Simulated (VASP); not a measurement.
# GaN: NMR shieldings, part 3 of 5

Wanted: the shieldings and field gradients at the nuclei of GaN. The cell is of the zinc-blende type, one of the forms listed for this formula, which need not be the common one. The start is a computed cell from the Materials Project.

VASP 6.6.1, plane waves and PAW; the level of theory is named at each step.

So far. Step 2 (Ground state): The cell has a gap of 1.72 eV on this mesh and a pressure of +5.0 GPa, which holds the misfit of the given cell and coordinates with this functional, and any error of cutoff, mesh and data sets. Spin-orbit coupling is left out, which can shift or reorder these edges.

### Step 4. Another functional

This step: chemical shifts by linear response (GIPAW), LDA; plane waves and PAW (Ga_d, N) (VASP 6.6.1).

The functional is changed, to see how much the shieldings depend on it.

Input file INCAR:

```
SYSTEM = GaN
PREC = Accurate
ENCUT = 560
EDIFF = 1E-09
NELM = 100
ISMEAR = 0
SIGMA = 0.01
LREAL = .FALSE.
ALGO = Normal
GGA = CA
NBANDS = 15
LWAVE = .FALSE.
LCHARG = .FALSE.
KPAR = 2
LCHIMAG = .TRUE.
LEFG = .TRUE.
DQ = 0.001
ICHIBARE = 1
LNMR_SYM_RED = .TRUE.
```

Input file POSCAR:

```
GaN
1.0
    0.0000000000      2.2535006075      2.2535006075
    2.2535006075      0.0000000000      2.2535006075
    2.2535006075      2.2535006075      0.0000000000
Ga N
1 1
Direct
    0.0000000000      0.0000000000      0.0000000000
    0.2500000000      0.2500000000      0.2500000000
```

Input file KPOINTS:

```
Automatic mesh
0
Gamma
16 16 16
0 0 0
```

Potentials, in the order of the species: Ga_d and N (PBE family, release 64).

Started as:

```console
$ mpirun -np 2 vasp_std
```

What it wrote:

```text
[banner, memory and clock lines left out]
running    2 mpi-ranks, on    1 nodes
 distrk:  each k-point on    1 cores,    2 groups
 distr:  one band on    1 cores,    1 groups

 POSCAR found type information on POSCAR GaN
 POSCAR found :  2 types and       2 ions
|                                                                             |
|               ----> ADVICE to this user running VASP <----                  |
|                                                                             |
|     You enforced a specific xc type in the INCAR file but a different       |
|     [... a line on the potential file left out ...]
|     I HOPE YOU KNOW WHAT YOU ARE DOING!                                     |
|                                                                             |

 LDA part: xc-table for (Slater(with rela. corr.)+CA(PZ))
 , standard interpolation
 POSCAR, INCAR and KPOINTS ok, starting setup
 FFT: planning ... GRIDC
 FFT: planning ... GRID_SOFT
 FFT: planning ... GRID
 WAVECAR not read
 entering main loop
       N       E                     dE             d eps       ncg     rms          rms(c)
DAV:   1     0.833913397287E+02    0.83391E+02   -0.98811E+03  4889   0.224E+03
DAV:   2    -0.962652624860E+01   -0.93018E+02   -0.86619E+02  5044   0.346E+02
DAV:   3    -0.157837444890E+02   -0.61572E+01   -0.61289E+01  4819   0.779E+01
DAV:   4    -0.158628423916E+02   -0.79098E-01   -0.79081E-01  5543   0.942E+00
DAV:   5    -0.158639840561E+02   -0.11417E-02   -0.11416E-02  5197   0.101E+00    0.726E+00
DAV:   6    -0.140355636724E+02    0.18284E+01   -0.47506E+00  6546   0.441E+01    0.266E+00
DAV:   7    -0.140136839862E+02    0.21880E-01   -0.28357E-01  4847   0.646E+00    0.169E+00
DAV:   8    -0.139909195108E+02    0.22764E-01   -0.75679E-02  5176   0.285E+00    0.763E-01
DAV:   9    -0.139868105327E+02    0.41090E-02   -0.13350E-02  6172   0.235E+00    0.227E-01
DAV:  10    -0.139869554663E+02   -0.14493E-03   -0.13576E-03  5014   0.448E-01    0.145E-01
DAV:  11    -0.139869163215E+02    0.39145E-04   -0.11446E-04  6857   0.226E-01    0.287E-02
DAV:  12    -0.139869165931E+02   -0.27164E-06   -0.12674E-05  4977   0.405E-02    0.192E-02
DAV:  13    -0.139869164752E+02    0.11787E-06   -0.52509E-07  5563   0.703E-03    0.850E-03
DAV:  14    -0.139869164033E+02    0.71891E-07   -0.22197E-07  4882   0.348E-03    0.233E-04
DAV:  15    -0.139869164027E+02    0.66620E-09   -0.64724E-09  5661   0.105E-03
ion   1
     0.0000000     0.0000000     0.0000000    -0.0000000     0.0000000    -0.0000000
     0.0000481     0.0000000     0.0000000    -0.0000000     0.0000000    -0.0000000
     0.0000628     0.0000000     0.0000000    -0.0000000     0.0000000    -0.0000000
     0.0000820     0.0000000     0.0000000    -0.0000000     0.0000000    -0.0000000
     0.0001070     0.0000000     0.0000000    -0.0000000     0.0000000    -0.0000000

     0.0000000     0.0000000    -0.0000000    -0.0000000    -0.0000000    -0.0000000
     0.0000481     0.0000000    -0.0000000    -0.0000000    -0.0000000    -0.0000000
     0.0000628     0.0000000    -0.0000000    -0.0000000    -0.0000000    -0.0000000
     0.0000820     0.0000000    -0.0000000    -0.0000000    -0.0000000    -0.0000000
     0.0001070     0.0000000    -0.0000000    -0.0000000    -0.0000000    -0.0000000

ion   2
     0.0000000     0.0000000     0.0000000    -0.0000000    -0.0000000     0.0000000
     0.0000281     0.0000000     0.0000000    -0.0000000    -0.0000000     0.0000000
     0.0000381     0.0000000     0.0000000    -0.0000000    -0.0000000     0.0000000
     0.0000517     0.0000000     0.0000000    -0.0000000    -0.0000000     0.0000000
     0.0000701     0.0000000     0.0000000    -0.0000000    -0.0000000     0.0000000

     0.0000000     0.0000000     0.0000000    -0.0000000    -0.0000000     0.0000000
     0.0000281     0.0000000     0.0000000    -0.0000000    -0.0000000     0.0000000
     0.0000381     0.0000000     0.0000000    -0.0000000    -0.0000000     0.0000000
     0.0000517     0.0000000     0.0000000    -0.0000000    -0.0000000     0.0000000
     0.0000701     0.0000000     0.0000000    -0.0000000    -0.0000000     0.0000000

   1 F= -.13986916E+02 E0= -.13986916E+02  d E =-.199169E-11
DAV:   1    -0.898749603905E+02   -0.89875E+02    0.00000E+00     0   0.000E+00
DAV:   2    -0.898749603905E+02    0.00000E+00    0.00000E+00     0   0.000E+00
BDIR= 1  IDIR= 2  IQ= -1
DAV:   1    -0.179744530305E+03   -0.17974E+03   -0.13826E-02  6047   0.999E-01
DAV:   2    -0.179744587690E+03   -0.57385E-04   -0.57385E-04  4406   0.220E-01
DAV:   3    -0.179744588611E+03   -0.92126E-06   -0.92127E-06  7029   0.256E-02
DAV:   4    -0.179744588612E+03   -0.14685E-08   -0.14526E-08  4798   0.951E-04
DAV:   5    -0.179744588612E+03   -0.13870E-10   -0.16337E-10  4987   0.101E-04
       N       E                     dE             d eps       ncg     rms
RMM:   1    -0.289970972421E+02   -0.28997E+02   -0.22723E+02  5263   0.192E+02
RMM:   2    -0.375866257544E+02   -0.85895E+01   -0.33926E+01  8997   0.314E+01
RMM:   3    -0.389968621140E+02   -0.14102E+01   -0.66581E+00  9231   0.893E+00
RMM:   4    -0.391317248875E+02   -0.13486E+00   -0.37131E-01  9165   0.200E+00
RMM:   5    -0.391442757896E+02   -0.12551E-01   -0.48272E-02  9366   0.667E-01
RMM:   6    -0.391459213743E+02   -0.16456E-02   -0.46543E-03  9260   0.186E-01
RMM:   7    -0.391460886950E+02   -0.16732E-03   -0.67676E-04  9430   0.622E-02
RMM:   8    -0.391461085101E+02   -0.19815E-04   -0.50656E-05  9232   0.178E-02
RMM:   9    -0.391461105740E+02   -0.20639E-05   -0.79807E-06  9362   0.605E-03
RMM:  10    -0.391461108091E+02   -0.23507E-06   -0.51804E-07  8927   0.200E-03
RMM:  11    -0.391461108346E+02   -0.25455E-07   -0.10950E-07  8247   0.689E-04
RMM:  12    -0.391461108380E+02   -0.34178E-08   -0.61471E-09  7290   0.252E-04
RMM:  13    -0.391461108383E+02   -0.33794E-09   -0.14231E-09  6545   0.109E-04
BDIR= 1  IDIR= 2  IQ=  0
DAV:   1    -0.179749787089E+03   -0.17975E+03   -0.14293E-10  3134   0.137E-04
DAV:   2    -0.179749787089E+03    0.28962E-10   -0.37898E-11  2854   0.721E-05
       N       E                     dE             d eps       ncg     rms
RMM:   1    -0.290037594571E+02   -0.29004E+02   -0.22722E+02  5260   0.192E+02
RMM:   2    -0.376081311031E+02   -0.86044E+01   -0.33970E+01  8903   0.314E+01
RMM:   3    -0.390305254472E+02   -0.14224E+01   -0.67137E+00  9198   0.893E+00
RMM:   4    -0.391667052017E+02   -0.13618E+00   -0.37416E-01  9161   0.201E+00
RMM:   5    -0.391793088683E+02   -0.12604E-01   -0.48508E-02  9301   0.665E-01
RMM:   6    -0.391809601121E+02   -0.16512E-02   -0.46735E-03  9166   0.186E-01
[...]
BDIR= 3  IDIR= 1  IQ=  0
DAV:   1    -0.179749787089E+03   -0.17975E+03   -0.14294E-10  3134   0.137E-04
DAV:   2    -0.179749787089E+03   -0.10203E-10   -0.37831E-11  2854   0.721E-05
       N       E                     dE             d eps       ncg     rms
RMM:   1    -0.312598155925E+02   -0.31260E+02   -0.29248E+02  5538   0.205E+02
RMM:   2    -0.459445832956E+02   -0.14685E+02   -0.69746E+01  9106   0.350E+01
RMM:   3    -0.484437031203E+02   -0.24991E+01   -0.97401E+00  9166   0.979E+00
RMM:   4    -0.486469388230E+02   -0.20324E+00   -0.59230E-01  9228   0.254E+00
RMM:   5    -0.486680754046E+02   -0.21137E-01   -0.73698E-02  9271   0.798E-01
RMM:   6    -0.486705992894E+02   -0.25239E-02   -0.78899E-03  9264   0.233E-01
RMM:   7    -0.486708870645E+02   -0.28778E-03   -0.83144E-04  9304   0.738E-02
RMM:   8    -0.486709194785E+02   -0.32414E-04   -0.91434E-05  9254   0.239E-02
RMM:   9    -0.486709234479E+02   -0.39694E-05   -0.17376E-05  9221   0.820E-03
RMM:  10    -0.486709238894E+02   -0.44150E-06   -0.76995E-07  8947   0.272E-03
RMM:  11    -0.486709239343E+02   -0.44937E-07   -0.21445E-07  8444   0.101E-03
RMM:  12    -0.486709239401E+02   -0.57758E-08   -0.87950E-09  7718   0.355E-04
RMM:  13    -0.486709239407E+02   -0.53458E-09   -0.23128E-09  6874   0.144E-04
BDIR= 3  IDIR= 1  IQ=  1
DAV:   1    -0.179765841890E+03   -0.17977E+03   -0.13442E-02  6195   0.100E+00
DAV:   2    -0.179765895397E+03   -0.53507E-04   -0.53507E-04  4616   0.216E-01
DAV:   3    -0.179765896092E+03   -0.69486E-06   -0.69487E-06  6953   0.229E-02
DAV:   4    -0.179765896094E+03   -0.16609E-08   -0.16544E-08  4798   0.107E-03
DAV:   5    -0.179765896094E+03   -0.28820E-10   -0.21234E-10  5014   0.124E-04
       N       E                     dE             d eps       ncg     rms
RMM:   1    -0.312662892536E+02   -0.31266E+02   -0.29239E+02  5544   0.205E+02
RMM:   2    -0.459522123829E+02   -0.14686E+02   -0.69740E+01  9136   0.350E+01
RMM:   3    -0.484494128572E+02   -0.24972E+01   -0.97358E+00  9217   0.980E+00
RMM:   4    -0.486514350497E+02   -0.20202E+00   -0.57913E-01  9249   0.253E+00
RMM:   5    -0.486722132982E+02   -0.20778E-01   -0.74983E-02  9331   0.799E-01
RMM:   6    -0.486747618266E+02   -0.25485E-02   -0.78163E-03  9295   0.234E-01
RMM:   7    -0.486750625899E+02   -0.30076E-03   -0.87947E-04  9381   0.746E-02
RMM:   8    -0.486750974763E+02   -0.34886E-04   -0.10012E-04  9336   0.243E-02
RMM:   9    -0.486751019497E+02   -0.44733E-05   -0.18472E-05  9336   0.835E-03
RMM:  10    -0.486751024571E+02   -0.50742E-06   -0.10741E-06  9113   0.279E-03
RMM:  11    -0.486751025161E+02   -0.58989E-07   -0.23908E-07  8628   0.103E-03
RMM:  12    -0.486751025220E+02   -0.58662E-08   -0.89997E-09  7893   0.359E-04
RMM:  13    -0.486751025225E+02   -0.53218E-09   -0.22702E-09  7031   0.145E-04
BDIR= 3  IDIR= 2  IQ= -1
DAV:   1    -0.179744530305E+03   -0.17974E+03   -0.13826E-02  6047   0.999E-01
DAV:   2    -0.179744587690E+03   -0.57385E-04   -0.57385E-04  4406   0.220E-01
DAV:   3    -0.179744588611E+03   -0.92123E-06   -0.92127E-06  7029   0.256E-02
DAV:   4    -0.179744588612E+03   -0.14559E-08   -0.14527E-08  4798   0.951E-04
DAV:   5    -0.179744588612E+03   -0.17167E-10   -0.16316E-10  4987   0.101E-04
       N       E                     dE             d eps       ncg     rms
RMM:   1    -0.309027994832E+02   -0.30903E+02   -0.27884E+02  5101   0.208E+02
RMM:   2    -0.453339226336E+02   -0.14431E+02   -0.67854E+01  9090   0.351E+01
RMM:   3    -0.475366430456E+02   -0.22027E+01   -0.88297E+00  9189   0.972E+00
RMM:   4    -0.477346886027E+02   -0.19805E+00   -0.54750E-01  9193   0.248E+00
RMM:   5    -0.477544379625E+02   -0.19749E-01   -0.69015E-02  9297   0.776E-01
RMM:   6    -0.477566764681E+02   -0.22385E-02   -0.71844E-03  9265   0.228E-01
RMM:   7    -0.477569332974E+02   -0.25683E-03   -0.71093E-04  9362   0.709E-02
RMM:   8    -0.477569611707E+02   -0.27873E-04   -0.82292E-05  9310   0.224E-02
RMM:   9    -0.477569646465E+02   -0.34758E-05   -0.12019E-05  9311   0.751E-03
RMM:  10    -0.477569650840E+02   -0.43757E-06   -0.11011E-06  9081   0.261E-03
RMM:  11    -0.477569651437E+02   -0.59672E-07   -0.22521E-07  8604   0.960E-04
RMM:  12    -0.477569651497E+02   -0.59551E-08   -0.10553E-08  7899   0.344E-04
RMM:  13    -0.477569651503E+02   -0.66628E-09   -0.27553E-09  7096   0.140E-04
BDIR= 3  IDIR= 2  IQ=  0
DAV:   1    -0.179749787089E+03   -0.17975E+03   -0.14292E-10  3134   0.137E-04
DAV:   2    -0.179749787089E+03   -0.15490E-10   -0.37883E-11  2854   0.721E-05
       N       E                     dE             d eps       ncg     rms
RMM:   1    -0.308801031900E+02   -0.30880E+02   -0.27896E+02  5098   0.208E+02
RMM:   2    -0.452576771522E+02   -0.14378E+02   -0.67515E+01  9051   0.351E+01
RMM:   3    -0.474426636059E+02   -0.21850E+01   -0.87307E+00  9141   0.971E+00
RMM:   4    -0.476438703055E+02   -0.20121E+00   -0.56917E-01  9176   0.248E+00
RMM:   5    -0.476642070516E+02   -0.20337E-01   -0.67173E-02  9240   0.774E-01
RMM:   6    -0.476664334279E+02   -0.22264E-02   -0.73775E-03  9235   0.228E-01
RMM:   7    -0.476666772870E+02   -0.24386E-03   -0.65156E-04  9268   0.699E-02
RMM:   8    -0.476667024176E+02   -0.25131E-04   -0.74172E-05  9202   0.219E-02
RMM:   9    -0.476667054359E+02   -0.30183E-05   -0.11057E-05  9156   0.740E-03
RMM:  10    -0.476667058065E+02   -0.37056E-06   -0.80516E-07  8908   0.256E-03
RMM:  11    -0.476667058512E+02   -0.44723E-07   -0.19152E-07  8383   0.938E-04
RMM:  12    -0.476667058570E+02   -0.57486E-08   -0.10436E-08  7691   0.341E-04
RMM:  13    -0.476667058576E+02   -0.67224E-09   -0.28019E-09  6910   0.140E-04
BDIR= 3  IDIR= 2  IQ=  1
DAV:   1    -0.179755177936E+03   -0.17976E+03   -0.13818E-02  6056   0.999E-01
DAV:   2    -0.179755235277E+03   -0.57340E-04   -0.57340E-04  4392   0.220E-01
DAV:   3    -0.179755236175E+03   -0.89794E-06   -0.89794E-06  7038   0.254E-02
DAV:   4    -0.179755236176E+03   -0.13915E-08   -0.13735E-08  4805   0.926E-04
DAV:   5    -0.179755236176E+03    0.41496E-11   -0.14751E-10  4951   0.960E-05
       N       E                     dE             d eps       ncg     rms
RMM:   1    -0.308551018088E+02   -0.30855E+02   -0.27907E+02  5098   0.208E+02
RMM:   2    -0.451812170424E+02   -0.14326E+02   -0.67197E+01  9086   0.351E+01
RMM:   3    -0.473530553077E+02   -0.21718E+01   -0.86809E+00  9184   0.970E+00
RMM:   4    -0.475535181841E+02   -0.20046E+00   -0.57031E-01  9187   0.248E+00
RMM:   5    -0.475734295233E+02   -0.19911E-01   -0.65186E-02  9302   0.771E-01
RMM:   6    -0.475755640024E+02   -0.21345E-02   -0.70962E-03  9271   0.226E-01
RMM:   7    -0.475757954778E+02   -0.23148E-03   -0.62761E-04  9356   0.694E-02
RMM:   8    -0.475758198437E+02   -0.24366E-04   -0.73182E-05  9321   0.219E-02
RMM:   9    -0.475758228881E+02   -0.30444E-05   -0.11086E-05  9308   0.743E-03
RMM:  10    -0.475758232748E+02   -0.38672E-06   -0.88426E-07  9109   0.258E-03
RMM:  11    -0.475758233211E+02   -0.46278E-07   -0.18914E-07  8596   0.938E-04
RMM:  12    -0.475758233268E+02   -0.57360E-08   -0.10552E-08  7885   0.346E-04
RMM:  13    -0.475758233275E+02   -0.72956E-09   -0.31882E-09  7090   0.143E-04
       N       E                     dE             d eps       ncg     rms
RLQ:   1    -0.258906510154E+01   -0.25891E+01   -0.55519E+01  6257   0.856E+01
RLQ:   2    -0.264289506986E+01   -0.53830E-01   -0.27770E-01  8499   0.318E+00
RLQ:   3    -0.265340031401E+01   -0.10505E-01   -0.31441E-02  8524   0.783E-01
RLQ:   4    -0.265448647386E+01   -0.10862E-02   -0.32704E-03  8560   0.232E-01
RLQ:   5    -0.265460188082E+01   -0.11541E-03   -0.34451E-04  8630   0.789E-02
RLQ:   6    -0.265461526011E+01   -0.13379E-04   -0.61575E-05  8572   0.283E-02
RLQ:   7    -0.265461681487E+01   -0.15548E-05   -0.36206E-06  8507   0.962E-03
RLQ:   8    -0.265461695217E+01   -0.13730E-06   -0.64031E-07  8021   0.362E-03
RLQ:   9    -0.265461697164E+01   -0.19476E-07   -0.61327E-08  7128   0.131E-03
RLQ:  10    -0.265461697393E+01   -0.22878E-08   -0.11423E-08  6413   0.529E-04
RLQ:  11    -0.265461697436E+01   -0.42481E-09   -0.14435E-09  5531   0.213E-04
```

The job ended after 29 min (2 MPI ranks of AMD EPYC 7R43, shared host; peak memory 0.78 GiB).

OUTCAR, selected parts (step 4):

```text
The static configuration has the point symmetry T_d .

 Found    145 irreducible k-points:

   NELECT =      18.0000    total number of electrons

  Total       -0.8573010     -0.8573010     -0.8573010      0.0000000     -0.0000000     -0.0000000
  in kB      -60.0123871    -60.0123871    -60.0123871      0.0000000     -0.0000000     -0.0000000
  external PRESSURE =     -60.0123871 kB  Pullay stress =       0.0000000 kB

 POSITION                                       TOTAL-FORCE (eV/Angst)
 -----------------------------------------------------------------------------------
      0.00000      0.00000      0.00000         0.000000      0.000000      0.000000
      1.12675      1.12675      1.12675        -0.000000     -0.000000     -0.000000
 -----------------------------------------------------------------------------------
    total drift:                                0.000000      0.000000      0.000000

  ORBITAL MAGNETIC SUSCEPTIBILITY, excluding core contribution
 -------------------------------------------------------------
  Approximate magnetic susceptibility, pGv (10^-6 cm^3/mole)
     1        -16.331003         -0.000000         -0.000000
     2         -0.000000        -16.331003          0.000000
     3         -0.000000          0.000000        -16.331003
 -------------------------------------------------------------
  Approximate magnetic susceptibility, vGv (10^-6 cm^3/mole)
     1        -15.360239          0.000000          0.000000
     2          0.000000        -15.360239          0.000000
     3          0.000000          0.000000        -15.360239

  BDIR labels direction of applied magnetic field (i.e. B0)
  For BDIR==1, B0 along x-axis, etc.
  Induced field listed along cartesian directions for each BDIR
 ------------------------------------------------------------------------------------------
                 EXCLUDING G=0 CONTRIBUTION              INCLUDING G=0 CONTRIBUTION
 ------------------------------------------------------------------------------------------
  ion  BDIR            X           Y           Z                X           Y           Z
          (   iso_shield        span        skew ) (   iso_shield        span        skew )
 ------------------------------------------------------------------------------------------
    1     1    1306.8616     -0.0000     -0.0000        1319.0782     -0.0000     -0.0000
          2       0.0000   1306.8616      0.0000           0.0000   1319.0782     -0.0000
          3      -0.0000      0.0000   1306.8616          -0.0000     -0.0000   1319.0782
          (    1306.8616      0.0000      0.0000 ) (    1319.0782      0.0000      0.0000 )

    2     1     102.0599     -0.0000      0.0000         114.2765     -0.0000      0.0000
          2       0.0000    102.0599      0.0000           0.0000    114.2765     -0.0000
          3      -0.0000      0.0000    102.0599          -0.0000      0.0000    114.2765
          (     102.0599      0.0000      0.0000 ) (     114.2765      0.0000      0.0000 )
 ------------------------------------------------------------------------------------------

[... 10 parts as in an earlier step ...]

[... 1 further part left out ...]
```

The PAW data sets were made with PBE, though LDA sets exist; this is a small mismatch.

Numbers from this step:

```yaml
free_energy_toten: -13.99 eV
fermi_energy: 4.979 eV
pressure: -6.001 GPa
gap_on_the_k_mesh: 1.739 eV
least_direct_gap_on_the_k_mesh: 1.739 eV
```

Valence and core; the G = 0 term is that of a spherical sample. NMR shielding, by row:

```csv
atom,isotropic shielding (ppm),span (ppm),skew,isotropic shielding without the G = 0 term (ppm)
Ga1,1319,0,-,1307
N2,114.3,0,-,102.1
```

Ordered as |Vzz| ≥ |Vxx| ≥ |Vyy|, the program's way. Electric field gradients, by row:

```csv
atom,Vxx (V/Å²),Vyy (V/Å²),Vzz (V/Å²),asymmetry
Ga1,0,0,0,-
N2,-0.001,-0.001,0.001,-
```

Against the first shielding run the largest change is -37.1 ppm, on Ga1.

(Continued in part 4 of 5.)

[Lines on the potential files, build, host, timing and source positions are cut from VASP's logs without a mark.]

[Logs are printed without paths, hosts, clocks, repeated set-up lines and the standing remarks that a program may print on its own settings, such as how far it seeks lower states.]

[Hosts, paths, dates, database ids (printed as entryN), source tags and the programs' standing remarks are cut or masked in the printed files.]
